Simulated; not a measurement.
**LiEuPS4: relaxing cell and atoms**

Aim: in LiEuPS4, a borrowed structure type, volume estimated, relax cell and atoms, then read levels, charges and fields where it ends.

All numbers below are computed with an electronic-structure code (DFT, PBE, collinear spin, plane waves, PAW).

### Step 1. The structure

It takes space group I-4 (No. 82, tetragonal). Conventional cell: a = 6.041 Å, b = 6.041 Å, c = 9.385 Å, α = 90.00°, β = 90.00°, γ = 90.00°. P (site symmetry -4) is surrounded by 4 S at 2.15 Å. Li (site symmetry -4) is surrounded by 4 S at 2.54 Å. S (site symmetry 1) is surrounded by 1 P at 2.15 Å and 1 Eu at 2.46 Å and 1 Li at 2.54 Å. Eu (site symmetry -4) is surrounded by 4 S at 2.46 Å.

Structure file:

```xyz
7
Lattice="0.0000 6.0413 0.0000 6.0413 0.0000 0.0000 3.0207 3.0207 -4.6926" Properties=species:S:1:pos:R:3 pbc="T T T"
P     3.0207    6.0413   -2.3463
Li    3.0207    3.0207    0.0000
S     7.7782    4.6953   -3.4275
S     1.6747    1.2838   -1.2651
S     4.3044    7.3873   -3.4275
S     4.3667    4.7575   -1.2651
Eu    0.0000    0.0000    0.0000
```

The first density is read from a saved solution for the starting cell.

### Step 2. The walk to rest

Contents of input.yaml:

```yaml
crystal:
  lattice:
    - [0.0, 6.04132135, 0.0]
    - [6.04132135, 0.0, 0.0]
    - [3.02066118, 3.02066118, -4.69260527]
  atoms:
    - { symbol: P, position: [0.75, 0.25, 0.5] }
    - { symbol: Li, position: [0.5, 0.5, 0.0] }
    - { symbol: S, position: [0.412, 0.9223, 0.7304] }
    - { symbol: S, position: [0.0777, 0.1424, 0.2696] }
    - { symbol: S, position: [0.8576, 0.3473, 0.7304] }
    - { symbol: S, position: [0.6527, 0.588, 0.2696] }
    - { symbol: Eu, position: [0.0, 0.0, 0.0] }
kpoints:
  mp_grid: { grid: [4, 4, 4], shift: [0, 0, 0] }
magnetization:
  spin_polarized: true
scf:
  occupations: { method: fermi_dirac }
  lower_state_search: "off"
hamiltonian:
  pseudopotentials: { kind: paw }
  xc: pbe
basis:
  ecutwfc: 420
  fft_grid_basis: typed
relax:
  max_steps: 80
  cell: { p_target: 0.0 }
output:
  forces: true
  stress: true
  eigenvalues: true
  bader: true
  populations: true
  elf: true
  write_potential: true
  volumetric_format: npy
  dos:
    e_range: [-12, 8]
    de: 0.05
    projected: { site_lists: { Eu: [Eu], Li: [Li], P: [P], S: [S] } }
checkpoint:
  read: saved_state
```

The run is started by

```console
$ dft run input.yaml --threads 2 --pin off --max-ram 4096MiB --backend cpu --events-out ev --progress --plain --runs-dir out
```

The program printed (excerpt; [...] marks lines left out):

```text
Warning: crystal.lattice misses the space group found at crystal.symmetry.tolerance 1.0e-5 in a digit that the deck types, which is why this is a warning: making the lattice exact moves one of its numbers by a whole unit of that number's last typed decimal, or more. The operation that it [...]
Warning: checkpoint.read: basis.xc_grid differs: saved 1, current 2 (points along each axis for each point of the dense box; where the key is left out runs that use forces, runs that use the stress, dielectric runs by a finite field, finite-displacement phonons, runs of [...]
Warning: RAYON_NUM_THREADS=2 ignored (pool sized by the plan → 2); use --threads N
Eu: projections on atomic orbitals take those of the free atom [Kr 4d10] 4f7 5s2 5p6 5d0 6s2, of charge +0.00 (hamiltonian.pseudopotentials.projection_atoms); the dataset's partial waves leave at most 1.0e-3 of an orbital's norm unspanned inside its sphere
[...]
Pseudopotentials: kind: paw
Pseudopotential: P, paw, valence charge 5, recommended cutoff 420 eV (normal), P.paw
Pseudopotential: Li, paw, valence charge 3, recommended cutoff 420 eV (normal), Li.paw
Pseudopotential: S, paw, valence charge 6, recommended cutoff 420 eV (normal), S.paw
Pseudopotential: Eu, paw, valence charge 17, recommended cutoff 420 eV (normal), Eu.paw
Functional definition: PBE
[...]
Crystal: 7 atoms, lattice volume = 171.269 Å³
Basis set: ecut = 420 eV, 3391 PW (Γ), exchange–correlation on 90×90×90 points (8 copies of the dense FFT grid, shifted against one another)
Bands: 32, of which v1, the nominal top of the filled ones, is band 25 counted from 1 (24 counted from 0)
Symmetry: 4 space group operations
Space group: I-4 (ITA 82), of the structure as read, at distance tolerance 5.6e-5 Å
k-points: 14 of 64 (time reversal used)
[...]
SCF iter   1: F=—  HF=-13339.841314 eV  |F-HF|=—  |Δ(HF+E_count)|=         —  Δρ=5.69e-3 (↑5.69e-3 ↓5.12e-3)  dr2=1.22e-2  dr2_m=4.35e-2  M=6.778 μB ∫|m|=6.847 μB  β_m=0.30  ethr=7.82e-6  ⟨swp⟩=3.1  Hψ=6739  notcnv=0
[...]
spin=Collinear: Kerker preconditioning applied to the charge; magnetization (m = ρ↑ − ρ↓) channel mixes plain (no charge-response kernel on spin).
[...]
relax step   1: F+E_penalty+E_count = -13340.16352343 eV  Δ(F+E_penalty+E_count) = +0.000e0 eV  max|allowed force component| = 2.466e0 eV/Å  Δτ_max = 0.0000 Å  P = +6.485 GPa  Ω = 171.269 Å³  (13 SCF iters, dr2 threshold 1.00e-7 eV, accepted)
[...]
spin=Collinear: Kerker preconditioning applied to the charge; magnetization (m = ρ↑ − ρ↓) channel mixes plain (no charge-response kernel on spin).
[...]
SCF iter  12: F=-13341.856497 eV  HF=-13341.856497 eV  |F-HF|=4.61e-8  |Δ(HF+E_count)|=   6.36e-7  Δρ=9.80e-6 (↑9.80e-6 ↓2.13e-6)  dr2=2.23e-7  dr2_m=3.80e-8  M=6.925 μB ∫|m|=7.007 μB  ethr=1.43e-9  ⟨swp⟩=19.0  Hψ=9441  notcnv=0
[...]
```

### Step 3. The log goes on

Output, continued:

```text
relax step   2: F+E_penalty+E_count = -13341.85649744 eV  Δ(F+E_penalty+E_count) = -1.693e0 eV  max|allowed force component| = 8.662e-1 eV/Å  Δτ_max = 0.1950 Å  P = +0.387 GPa  Ω = 184.486 Å³  energy of the carried Pulay correction = -1.300e-3 eV  (12 SCF iters, dr2 threshold 7.00e-7 eV, accepted)
Crystal: 7 atoms, lattice volume = 188.933 Å³
Basis set: ecut = 420 eV, 3695 PW (Γ), exchange–correlation on 90×90×90 points (8 copies of the dense FFT grid, shifted against one another)
iter 1 solved again at ethr=5.62e-4 eV; its pass at ethr=3.10e-3 eV (dr2=2.75e-1 eV) is discarded
SCF iter   1: F=—  HF=-13342.172045 eV  |F-HF|=—  |Δ(HF+E_count)|=         —  Δρ=1.01e-2 (↑1.01e-2 ↓7.44e-3)  dr2=2.79e-1  dr2_m=7.11e-2  M=6.987 μB ∫|m|=7.090 μB  β_m=0.30  ethr=5.62e-4  ⟨swp⟩=1.9  Hψ=6341  notcnv=0
preconditioner: auto → Kerker (q_TF=auto, 2.179 Å⁻¹)  [metal: Δε(μ)=0.211 eV  Ē_g=9.418 eV  σ=0.100 eV  W_gap=0.42  n_scr=26 (ndim 8)  ℏωp=17.5 eV  f_vac=0.101  D(μ)=0.66/eV (n_scr^D=0)]
spin=Collinear: Kerker preconditioning applied to the charge; magnetization (m = ρ↑ − ρ↓) channel mixes plain (no charge-response kernel on spin).
SCF iter   2: F=—  HF=-13342.160404 eV  |F-HF|=—  |Δ(HF+E_count)|=   1.16e-2  Δρ=7.66e-3 (↑7.66e-3 ↓5.37e-3)  dr2=1.97e-1  dr2_m=5.04e-2  M=6.935 μB ∫|m|=7.009 μB  β_m=0.31  ethr=5.62e-4  ⟨swp⟩=3.7  Hψ=1587  notcnv=0  defer=12
SCF iter   3: F=—  HF=-13342.155497 eV  |F-HF|=—  |Δ(HF+E_count)|=   4.91e-3  Δρ=5.81e-3 (↑5.81e-3 ↓4.10e-3)  dr2=8.96e-2  dr2_m=2.21e-2  M=6.981 μB ∫|m|=7.076 μB  β_m=0.19  ethr=4.03e-4  ⟨swp⟩=2.8  Hψ=1352  notcnv=0  defer=30
SCF iter   4: F=—  HF=-13342.150317 eV  |F-HF|=—  |Δ(HF+E_count)|=   5.18e-3  Δρ=2.22e-3 (↑2.22e-3 ↓2.11e-3)  dr2=2.22e-2  dr2_m=4.53e-3  M=6.968 μB ∫|m|=7.055 μB  β_m=0.68  ethr=1.83e-4  ⟨swp⟩=2.7  Hψ=1335  notcnv=0  defer=33
SCF iter   5: F=—  HF=-13342.150278 eV  |F-HF|=—  |Δ(HF+E_count)|=   3.87e-5  Δρ=7.20e-4 (↑7.20e-4 ↓2.31e-4)  dr2=2.69e-3  dr2_m=2.06e-4  M=6.966 μB ∫|m|=7.052 μB  β_m=0.75  ethr=4.54e-5  ⟨swp⟩=2.1  Hψ=1564  notcnv=0  defer=33
SCF iter   6: F=—  HF=-13342.150141 eV  |F-HF|=—  |Δ(HF+E_count)|=   1.37e-4  Δρ=5.76e-4 (↑5.76e-4 ↓1.43e-4)  dr2=1.22e-3  dr2_m=1.31e-4  M=6.966 μB ∫|m|=7.053 μB  β_m=0.88  ethr=5.50e-6  ⟨swp⟩=2.2  Hψ=1355  notcnv=0  defer=33
SCF iter   7: F=—  HF=-13342.150185 eV  |F-HF|=—  |Δ(HF+E_count)|=   4.36e-5  Δρ=1.30e-4 (↑1.30e-4 ↓3.85e-5)  dr2=3.92e-5  dr2_m=7.55e-6  M=6.970 μB ∫|m|=7.059 μB  β_m=0.86  ethr=2.49e-6  ⟨swp⟩=2.4  Hψ=1498  notcnv=0  defer=33
SCF iter   8: F=—  HF=-13342.150279 eV  |F-HF|=—  |Δ(HF+E_count)|=   9.41e-5  Δρ=1.98e-4 (↑1.98e-4 ↓2.33e-5)  dr2=8.48e-5  dr2_m=1.62e-5  M=6.970 μB ∫|m|=7.060 μB  β_m=0.86  ethr=8.01e-8  ⟨swp⟩=2.1  Hψ=1529  notcnv=0  defer=33
SCF iter   9: F=—  HF=-13342.150280 eV  |F-HF|=—  |Δ(HF+E_count)|=   9.20e-7  Δρ=2.19e-5 (↑2.19e-5 ↓7.23e-6)  dr2=1.20e-6  dr2_m=2.17e-7  M=6.970 μB ∫|m|=7.058 μB  β_m=0.93  ethr=8.01e-8  ⟨swp⟩=2.6  Hψ=1508  notcnv=0  defer=33
SCF iter  10: F=-13342.150280 eV  HF=-13342.150281 eV  |F-HF|=8.48e-8  |Δ(HF+E_count)|=   8.55e-7  Δρ=1.09e-5 (↑1.09e-5 ↓3.17e-6)  dr2=3.57e-7  dr2_m=4.73e-8  M=6.970 μB ∫|m|=7.058 μB  ethr=1.43e-9  ⟨swp⟩=19.1  Hψ=9615  notcnv=0
SCF 3 converged in 10 iterations: F = -13342.150280 eV  dr2 = 3.57e-7
relax step   3: F+E_penalty+E_count = -13342.15028044 eV  Δ(F+E_penalty+E_count) = -2.938e-1 eV  max|allowed force component| = 2.013e-1 eV/Å  Δτ_max = 0.1357 Å  P = +0.379 GPa  Ω = 188.933 Å³  energy of the carried Pulay correction = -1.716e-3 eV  (10 SCF iters, dr2 threshold 7.00e-7 eV, accepted)
[... from here on, the SCF cycles and remarks between the steps are left out ...]
relax step   4: F+E_penalty+E_count = -13342.21204219 eV  Δ(F+E_penalty+E_count) = -6.176e-2 eV  max|allowed force component| = 9.180e-2 eV/Å  Δτ_max = 0.0969 Å  P = -0.062 GPa  Ω = 191.258 Å³  energy of the carried Pulay correction = -1.930e-3 eV  (9 SCF iters, dr2 threshold 7.00e-7 eV, accepted)
relax step   5: F+E_penalty+E_count = -13342.22455282 eV  Δ(F+E_penalty+E_count) = -1.251e-2 eV  max|allowed force component| = 7.430e-2 eV/Å  Δτ_max = 0.0057 Å  P = -0.163 GPa  Ω = 189.779 Å³  energy of the carried Pulay correction = -1.794e-3 eV  (8 SCF iters, dr2 threshold 6.73e-7 eV, accepted)
relax step   6: F+E_penalty+E_count = -13342.23727151 eV  Δ(F+E_penalty+E_count) = -1.272e-2 eV  max|allowed force component| = 3.404e-2 eV/Å  Δτ_max = 0.0146 Å  P = -0.145 GPa  Ω = 185.816 Å³  energy of the carried Pulay correction = -1.426e-3 eV  (10 SCF iters, dr2 threshold 4.61e-7 eV, accepted)
relax step   7: F+E_penalty+E_count = -13342.23840650 eV  Δ(F+E_penalty+E_count) = -1.135e-3 eV  max|allowed force component| = 3.659e-2 eV/Å  Δτ_max = 0.0091 Å  P = -0.105 GPa  Ω = 185.429 Å³  energy of the carried Pulay correction = -1.389e-3 eV  (8 SCF iters, dr2 threshold 9.23e-8 eV, accepted)
relax step   8: F+E_penalty+E_count = -13342.23879560 eV  Δ(F+E_penalty+E_count) = -3.891e-4 eV  max|allowed force component| = 2.499e-3 eV/Å  Δτ_max = 0.0073 Å  P = +0.016 GPa  Ω = 185.335 Å³  energy of the carried Pulay correction = -1.380e-3 eV  (9 SCF iters, dr2 threshold 8.37e-8 eV, accepted)
relax step   9: F+E_penalty+E_count = -13342.24448174 eV  Δ(F+E_penalty+E_count) = -5.686e-3 eV  max|allowed force component| = 1.807e-3 eV/Å  Δτ_max = 0.0000 Å  P = +0.064 GPa  Ω = 185.335 Å³  stress off target by 8.87e-2 GPa  SCF on the basis re-selected at this cell (its energy is not comparable with the rows above)  (9 SCF iters)
relax step  10: F+E_penalty+E_count = -13342.24466101 eV  Δ(F+E_penalty+E_count) = -1.793e-4 eV  max|allowed force component| = 2.611e-3 eV/Å  Δτ_max = 0.0064 Å  P = +0.011 GPa  Ω = 185.439 Å³  energy of the carried Pulay correction = -1.720e-5 eV  (8 SCF iters, dr2 threshold 1.97e-8 eV, accepted)
iter 1 solved again at ethr=3.97e-6 eV; its pass at ethr=3.10e-3 eV (dr2=1.95e-3 eV) is discarded
SCF iter   1: F=—  HF=-13342.244609 eV  |F-HF|=—  |Δ(HF+E_count)|=         —  Δρ=6.90e-6 (↑6.90e-6 ↓5.96e-6)  dr2=1.11e-7  dr2_m=1.62e-8  M=6.976 μB ∫|m|=7.067 μB  β_m=0.30  ethr=3.97e-6  ⟨swp⟩=3.8  Hψ=7094  notcnv=0
eigensolver tolerance schedule: the retry pair's looser diagonalisation over-reported the residual by 17594.71 of it (diagonalisation noise at an unbounded share of the residual, at the tolerance the schedule requests for it); recorded, not acted on — ethr = c·dr2/N_el stays at c = 1.0e-1
preconditioner: auto → Kerker (q_TF=auto, 2.186 Å⁻¹)  [metal: Δε(μ)=0.172 eV  Ē_g=9.436 eV  σ=0.100 eV  W_gap=0.40  n_scr=26 (ndim 8)  ℏωp=17.7 eV  f_vac=0.092  D(μ)=0.92/eV (n_scr^D=0)]
spin=Collinear: Kerker preconditioning applied to the charge; magnetization (m = ρ↑ − ρ↓) channel mixes plain (no charge-response kernel on spin).
SCF iter   2: F=—  HF=-13342.244687 eV  |F-HF|=—  |Δ(HF+E_count)|=   7.79e-5  Δρ=3.77e-6 (↑3.77e-6 ↓3.76e-6)  dr2=2.09e-8  dr2_m=5.30e-9  M=6.976 μB ∫|m|=7.067 μB  β_m=0.31  ethr=2.26e-10  ⟨swp⟩=4.6  Hψ=2768  notcnv=0
SCF iter   3: F=—  HF=-13342.244690 eV  |F-HF|=—  |Δ(HF+E_count)|=   2.40e-6  Δρ=2.82e-6 (↑2.82e-6 ↓2.72e-6)  dr2=1.47e-8  dr2_m=3.10e-9  M=6.976 μB ∫|m|=7.067 μB  β_m=0.49  ethr=4.27e-11  ⟨swp⟩=1.8  Hψ=1128  notcnv=0
SCF iter   4: F=—  HF=-13342.244691 eV  |F-HF|=—  |Δ(HF+E_count)|=   1.77e-6  Δρ=1.63e-6 (↑1.63e-6 ↓1.50e-6)  dr2=9.76e-9  dr2_m=1.05e-9  M=6.976 μB ∫|m|=7.067 μB  β_m=0.64  ethr=2.99e-11  ⟨swp⟩=1.9  Hψ=1206  notcnv=0
SCF iter   5: F=—  HF=-13342.244692 eV  |F-HF|=—  |Δ(HF+E_count)|=   6.45e-7  Δρ=4.32e-7 (↑4.32e-7 ↓3.86e-7)  dr2=3.12e-9  dr2_m=3.17e-11  M=6.976 μB ∫|m|=7.067 μB  β_m=0.82  ethr=1.99e-11  ⟨swp⟩=2.2  Hψ=1379  notcnv=0
SCF iter   6: F=—  HF=-13342.244692 eV  |F-HF|=—  |Δ(HF+E_count)|=   1.71e-8  Δρ=2.40e-7 (↑2.40e-7 ↓1.50e-7)  dr2=2.72e-10  dr2_m=2.32e-11  M=6.976 μB ∫|m|=7.067 μB  β_m=0.91  ethr=6.37e-12  ⟨swp⟩=2.0  Hψ=1307  notcnv=0
SCF iter   7: F=—  HF=-13342.244692 eV  |F-HF|=—  |Δ(HF+E_count)|=  2.20e-10  Δρ=1.86e-7 (↑1.86e-7 ↓8.81e-8)  dr2=1.34e-10  dr2_m=1.06e-11  M=6.976 μB ∫|m|=7.067 μB  β_m=0.95  ethr=1.00e-12  ⟨swp⟩=2.1  Hψ=1130  notcnv=0
SCF iter   8: F=-13342.244692 eV  HF=-13342.244692 eV  |F-HF|=7.28e-12  |Δ(HF+E_count)|=  3.64e-12  Δρ=6.79e-8 (↑6.79e-8 ↓5.79e-8)  dr2=2.61e-11  dr2_m=8.51e-13  M=6.976 μB ∫|m|=7.067 μB  ethr=1.00e-12  ⟨swp⟩=9.5  Hψ=4958  notcnv=0
SCF 11 converged in 8 iterations: F = -13342.244692 eV  dr2 = 2.61e-11
relax step  11: F+E_penalty+E_count = -13342.24469208 eV  Δ(F+E_penalty+E_count) = -3.108e-5 eV  max|allowed force component| = 2.595e-3 eV/Å  Δτ_max = 0.0000 Å  P = +0.011 GPa  Ω = 185.439 Å³  stress off target by 1.09e-2 GPa  SCF on the basis re-selected at this cell (its energy is not comparable with the rows above)  (8 SCF iters)
basis re-selected at this cell: Δ(F+E_penalty+E_count) = -3.108e-5 eV, ΔP = -0.000 GPa vs the last step (what re-selecting the basis moved, of the pressure what is left beyond the Pulay correction that the steps carried, after the strain that the cell walked since its last selection, with what the two solves' SCF thresholds leave and, on support functions, any second-order correction that the steps lacked; it is no measure of the basis error at this ecutwfc). This SCF's stress stands 1.09e-2 GPa from its target on what of the cell is left free (relax.cell.stress_tol is 5.00e-2 GPa) and its largest allowed force component is 2.59e-3 eV/Å (relax.f_tol is 1.00e-2 eV/Å): within both
SCF converged after 8 iterations
Magnetization: 6.9761 μB (27.9880 up, 21.0120 down)
Absolute magnetization: 7.0672 μB (∫|ρ↑−ρ↓|, with the PAW one-centre terms)
Spin contamination: 0.0161 ħ² per cell (⟨S²⟩ above its minimum at these occupations)
Per-site moments (μB) at R_I (Å): [(0.011194217963366513, 0.8543177953458344), (-0.0005875691364272687, 0.9950790881878551), (-0.0066790708373583125, 0.854317795345835), (-0.006679070837358567, 0.8543177953458352), (-0.006679070837358884, 0.8543177953458344), (-0.006679070837358319, 0.8543177953458355), (6.7817846648297655, 1.1901639908589672)]
Free energy (F): -13342.244692 eV
Harris-Foulkes:  -13342.244692 eV  (|F-HF|=7.28e-12)
Internal energy: -13342.199066 eV  (E = F + TS)
E sigma→0 (E₀):  -13342.221879 eV
Entropy (-TS):   -0.045626 eV (-6.518 meV/atom)
Fermi energy:    5.782289 eV
--- Per-component energies (eV) ---
  E_band       = -247.154648
  E_kinetic    = 873.936189
  E_local      = -3639.581718  (includes V_loc(G=0)·N_el)
  E_nonlocal   = 590.548267
  E_hartree    = 1410.824108
  E_xc         = -639.235686
  E_vxc        = -628.687886  (∫ρ·V_xc dr)
  E_paw        = -9381.592895  (= ΣΔE_a)
  E_vpaw       = -265.017800  (= ΣTr[D̂ρ^β])
  E_aug_tail   = 0.000024  (compensation charges beyond the density's cutoff)
  E_ewald      = -2557.097354
  E_smearing   = -0.045626  (= −TS)
  E_closure    = 0.000000  (closes the sum)
  Σ components = -13342.244692   (vs F -13342.244692, Δ=0.00e0)
--- Forces (eV/Å), atoms counted from 1 ---
  atom   1  P     -0.00000000    -0.00000000     0.00000000
  atom   2  Li    -0.00000000     0.00000000     0.00000000
  atom   3  S      0.00007973    -0.00259499    -0.00068603
  atom   4  S     -0.00259499    -0.00007973     0.00068603
  atom   5  S     -0.00007973     0.00259499    -0.00068603
  atom   6  S      0.00259499     0.00007973     0.00068603
  atom   7  Eu     0.00000000    -0.00000000     0.00000000
  max |Σ_I F_I| component: 1.18e-16 eV/Å
--- Stress (GPa, compression-positive) ---
        0.010907      -0.000001       0.000000
        0.000001       0.010907       0.000000
        0.000000       0.000000       0.010373
  P = ⅓ Tr σ = 0.0107 GPa (0.107 kbar)
--- Band table (eV; the first three rows and the last of 28) ---
  k-point 0 ↑: bands = ["-40.9302", "-36.0629", "-14.9206", "-14.9075", "-14.9075", "-11.2718", "-8.3428", "-8.3428", "-7.9190", "-4.3605", "-1.1876", "-1.1876", "-0.8799", "0.9982", "1.9764", "2.2284", "2.2475", "2.2475", "2.7637", "2.7637", "2.8702", "5.2561", "5.2655", "5.2761", "5.2761", "5.2994", "5.3015", "5.3015", "6.8081", "7.0981", "7.5785", "7.8381"]
  k-point 1 ↑: bands = ["-40.9302", "-36.0628", "-14.9269", "-14.9104", "-14.9104", "-11.2094", "-8.3619", "-8.3619", "-8.0414", "-4.1840", "-1.0121", "-1.0121", "-0.6858", "0.7160", "1.6860", "2.0243", "2.0912", "2.0912", "2.6954", "2.9235", "2.9235", "5.2638", "5.2768", "5.2768", "5.2825", "5.3050", "5.3050", "5.3261", "6.2185", "7.6494", "7.6858", "7.6858"]
  k-point 2 ↑: bands = ["-40.9302", "-36.0628", "-14.9330", "-14.9132", "-14.9132", "-11.1443", "-8.3805", "-8.3805", "-8.1612", "-3.9981", "-0.8181", "-0.8181", "-0.5069", "0.6019", "1.4178", "1.4657", "1.8846", "1.8846", "2.8371", "3.1492", "3.1492", "5.2645", "5.2645", "5.2796", "5.3141", "5.3161", "5.3340", "5.3340", "5.7202", "7.2163", "7.2163", "7.7998"]
  k-point 13 ↓: bands = ["-40.9308", "-32.9598", "-12.7054", "-12.6451", "-12.6325", "-11.0709", "-8.4883", "-8.3952", "-7.9341", "-3.9773", "-1.2069", "-0.9641", "-0.7487", "1.3847", "1.4776", "1.7355", "2.1379", "2.2825", "2.8373", "2.9070", "3.1542", "6.5625", "7.0097", "7.1507", "7.4526", "8.9023", "9.1383", "9.1749", "9.2270", "9.8784", "9.8797", "9.9012"]
--- Relaxed structure (9 steps of the walk, 9 accepted, 2 SCFs on fresh bases) ---
  F+E_penalty+E_count = -13342.24469208 eV   max|allowed force component| = 2.595e-3 eV/Å   (the final SCF, on the basis selected at the relaxed cell)
  cell:  # Å, volume = 185.4393 Å³
    - [-9.573186286715027e-15, 6.635489687692379, 3.570428471879885e-7]
    - [6.635489687692379, -9.573186252964476e-15, 3.570428469687726e-7]
    - [3.317745070468712, 3.317745070468712, -4.211683080661316]
  atoms:
    - { symbol: P, position: [0.7500000000000001, 0.25, 0.5000000000000001] }
    - { symbol: Li, position: [0.49999999999999994, 0.49999999999999994, -1.0562765550057142e-19] }
    - { symbol: S, position: [0.467415924923473, 0.9105136601907979, 0.7421086282357942] }
    - { symbol: S, position: [0.08948633980920218, 0.20952455315926707, 0.25789137176420585] }
    - { symbol: S, position: [0.7904754468407331, 0.34737771157340774, 0.7421086282357942] }
    - { symbol: S, position: [0.6526222884265918, 0.5325840750765269, 0.25789137176420573] }
    - { symbol: Eu, position: [3.014966149651169e-19, 7.424663084282025e-19, -1.0562042731154136e-19] }
--- Löwdin populations: 7 sites ---
  site symbol       q [e]    m [muB]
     0      P      4.0882     0.0250
     1     Li      2.3655    -0.0000
     2      S      6.4111    -0.0101
     3      S      6.4111    -0.0101
     4      S      6.4111    -0.0101
     5      S      6.4111    -0.0101
     6     Eu     16.4603     6.9752
  spilling = 0.009010 (of n_electrons = 49.000000)
--- Bader charges: 7 sites ---
  site symbol  charge [e]  shift [e]    m [muB]
     0      P      1.2635     0.0174     0.0175
     1     Li      0.8713     0.0007    -0.0003
     2      S     -0.9190     0.0042     0.0145
     3      S     -0.9190     0.0042     0.0145
     4      S     -0.9191     0.0042     0.0145
     5      S     -0.9191     0.0042     0.0145
     6     Eu      1.5415     0.0000     6.9008
  estimated error of the sums over rays = 5.9e-4 e
```

Wall time 2.4 min (2 threads of Arm Neoverse V2, shared host); peak memory 0.54 GiB.

The steps of the relaxation:

| step | energy from step 1 (eV/cell) | largest force component (eV/Å) | pressure (GPa) | volume (Å³) |
| --- | --- | --- | --- | --- |
| 1 | 0.0000 | 2.4664 | 6.48 | 171.27 |
| 2 | -1.6930 | 0.8662 | 0.39 | 184.49 |
| 3 | -1.9868 | 0.2013 | 0.38 | 188.93 |
| 4 | -2.0485 | 0.0918 | -0.06 | 191.26 |
| 5 | -2.0610 | 0.0743 | -0.16 | 189.78 |
| 6 | -2.0737 | 0.0340 | -0.15 | 185.82 |
| 7 | -2.0749 | 0.0366 | -0.11 | 185.43 |
| 8 | -2.0753 | 0.0025 | 0.02 | 185.33 |
| 9 | -2.0810 | 0.0018 | 0.06 | 185.33 |
| 10 | -2.0811 | 0.0026 | 0.01 | 185.44 |
| 11 | -2.0812 | 0.0026 | 0.01 | 185.44 |

Step 1 is the start. Steps 9, 11 repeat the geometry before on a plane-wave basis chosen anew for that cell, so the energy can jump there without any move; the table keeps such jumps.

| input's cell | before | after | change |
| --- | --- | --- | --- |
| a (Å) | 6.041 | 6.635 | +9.8 % |
| b (Å) | 6.041 | 6.635 | +9.8 % |
| c (Å) | 6.346 | 6.305 | -0.6 % |
| α (°) | 61.57 | 58.25 | -3.32° |
| β (°) | 61.57 | 58.25 | -3.32° |
| volume (Å³/atom) | 24.47 | 26.49 | +8.3 % |

The largest move, 0.41 Å, apart from the change of the cell, is shared by several atoms, S6 among them.

### Step 4. Total and projected density of states

States per cell by energy window, from dos.tsv and pdos.tsv (tetrahedra; eV from the Fermi level):

| from | to | total | up | down | Eu d | Eu f | P p | S p |
| --- | --- | --- | --- | --- | --- | --- | --- | --- |
| -4.5 | -4.0 | 2.11 | 1.11 | 1.00 | 0.09 | 0.00 | 0.01 | 1.82 |
| -4.0 | -3.5 | 4.36 | 2.17 | 2.19 | 0.26 | 0.02 | 0.02 | 3.85 |
| -3.5 | -3.0 | 2.88 | 1.53 | 1.34 | 0.10 | 0.02 | 0.01 | 2.63 |
| -3.0 | -2.5 | 4.70 | 2.19 | 2.51 | 0.19 | 0.04 | 0.01 | 4.36 |
| -2.5 | -2.0 | 0.00 | 0.00 | 0.00 | 0.00 | 0.00 | 0.00 | 0.00 |
| -2.0 | -1.5 | 0.00 | 0.00 | 0.00 | 0.00 | 0.00 | 0.00 | 0.00 |
| -1.5 | -1.0 | 0.00 | 0.00 | 0.00 | 0.00 | 0.00 | 0.00 | 0.00 |
| -1.0 | -0.5 | 0.80 | 0.80 | 0.00 | 0.00 | 0.77 | 0.00 | 0.01 |
| -0.5 | 0.0 | 6.20 | 6.20 | 0.00 | 0.01 | 6.10 | 0.01 | 0.06 |
| 0.0 | 0.5 | 0.49 | 0.32 | 0.17 | 0.14 | 0.01 | 0.01 | 0.17 |
| 0.5 | 1.0 | 1.43 | 0.65 | 0.77 | 0.30 | 0.02 | 0.04 | 0.56 |

The bands computed are complete only to about 1.4 eV above the Fermi level.

(Continued in part 2 of 2.)
